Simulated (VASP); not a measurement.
# AlNi: band structure

AlNi, Pm-3m (no. 221), 2 atoms in the cell. RPBE; PAW potentials Ni, Al (PBE set).

What the run is for: bands; Route: KPOINTS_OPT.

## Input

INCAR:
```
  GGA = RP
  ISPIN = 2
  MAGMOM = 1 0
  LORBIT = 11
  ISMEAR = 0
  SIGMA = 0.04
  LWAVE = F
  LCHARG = F
  NBANDS = 34
  PREC = Accurate
  LASPH = T
  LREAL = F
  ALGO = Normal
  EDIFF = 1E-7
  NELM = 200
  GGA_COMPAT = F
  ENCUT = 540
  LMAXMIX = 6
```

KPOINTS:
```
Automatic mesh
0
Gamma
  15 15 15
  0 0 0
```

KPOINTS_OPT:
```
path GXMGRX,MR
12
line-mode
reciprocal
 0.0000000000  0.0000000000  0.0000000000  G
 0.0000000000  0.5000000000  0.0000000000  X

 0.0000000000  0.5000000000  0.0000000000  X
 0.5000000000  0.5000000000  0.0000000000  M

 0.5000000000  0.5000000000  0.0000000000  M
 0.0000000000  0.0000000000  0.0000000000  G

 0.0000000000  0.0000000000  0.0000000000  G
 0.5000000000  0.5000000000  0.5000000000  R

 0.5000000000  0.5000000000  0.5000000000  R
 0.0000000000  0.5000000000  0.0000000000  X

 0.5000000000  0.5000000000  0.0000000000  M
 0.5000000000  0.5000000000  0.5000000000  R
```

POSCAR:
```
AlNi
1.0
    2.8810000000      0.0000000000      0.0000000000
    0.0000000000      2.8810000000      0.0000000000
    0.0000000000      0.0000000000      2.8810000000
Ni Al
1 1
Direct
    0.5000000000      0.5000000000      0.5000000000
    0.0000000000      0.0000000000      0.0000000000
```

Commands:
```
cat potpaw_PBE.64/Ni/POTCAR potpaw_PBE.64/Al/POTCAR > POTCAR
mpirun -np 1 vasp_std > vasp.out
```

## Result

- Smallest gap over path and mesh (eV): 0.000
- Fermi level (eV): 10.160

VASP 6.6.1 took 225 s on 1 core (AMD EPYC 7R43 (Zen 3)), a shared host.
